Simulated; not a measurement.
This HfAl3N4 structure is the end of a relaxation. The cell was found from a structure generator's guess, not taken from experiment.

Theory: DFT PBE, scalar-relativistic, plane waves, PAW. Cutoff 420 eV, Γ-centred mesh, Gaussian smearing, no spin polarisation.

```xyz
8
Lattice="2.9380 0.0000 0.0000 -1.4690 2.5444 0.0000 0.0000 0.0000 10.4396" Properties=species:S:1:pos:R:3 pbc="T T T"
Hf    1.4690    0.8481    5.2198
Al    1.4690    0.8481    0.0000
Al    0.0000    1.6962    7.9031
Al    0.0000    1.6962    2.5365
N     0.0000    0.0000    6.6716
N     0.0000    0.0000    1.2685
N     0.0000    0.0000    9.1711
N     0.0000    0.0000    3.7680
```

The zero of energy is the elements' standard structures at the same level (N₂ as a molecule); no fitted shifts are applied.

Question: Find its symmetry and describe it.

Answer: P-6m2 (No. 187). Conventional cell: a = 2.938 Å, c = 10.440 Å. Hf is surrounded by 6 N at 2.23 Å, 6 Hf at 2.94 Å and 6 Al at 3.17 Å; Al on a site of symmetry -6m2 is surrounded by 6 N at 2.12 Å; around Al on a site of symmetry 3m lie 6 N at 2.10–2.12 Å, 9 Al at 2.94–3.05 Å and 3 Hf at 3.17 Å; N on its first site has 3 Al at 2.10 Å, 3 Hf at 2.23 Å and 1 N at 2.50 Å; 1 more site not described.

Question: What is its formation energy per atom?

Answer: −0.79 eV/atom.

Question: Is it a metal?

Answer: Yes, bands cross the Fermi level on the 12×12×4 mesh.

The last run used a 12×12×4 mesh (in the run's order of axes) for its 8-atom cell and Gaussian smearing of 0.10 eV. These runs have no spin–orbit coupling, which can matter for Hf. Symmetry constrained the relaxation, so the result can be a saddle point. Another cell of HfAl3N4 relaxed alike, in P-4m2, lies 0.39 eV/atom lower, so this cell isn't the stable form at this level.

Wall-clock times with 8 atoms in the input, where recorded: PBE single point, 6.3 s; PBE cell relaxation (3 runs), 49 s to 1.8 min each. They ran on one thread of Intel Xeon Platinum 8259CL (Skylake/Cascade Lake). Launch command: `dft run input.yaml --threads 1 --pin off --max-ram 2560MiB --backend cpu --events-out ev --progress --plain --runs-dir out`. Each time covers all that its run computed. The hosts were shared, and the program was a development build.
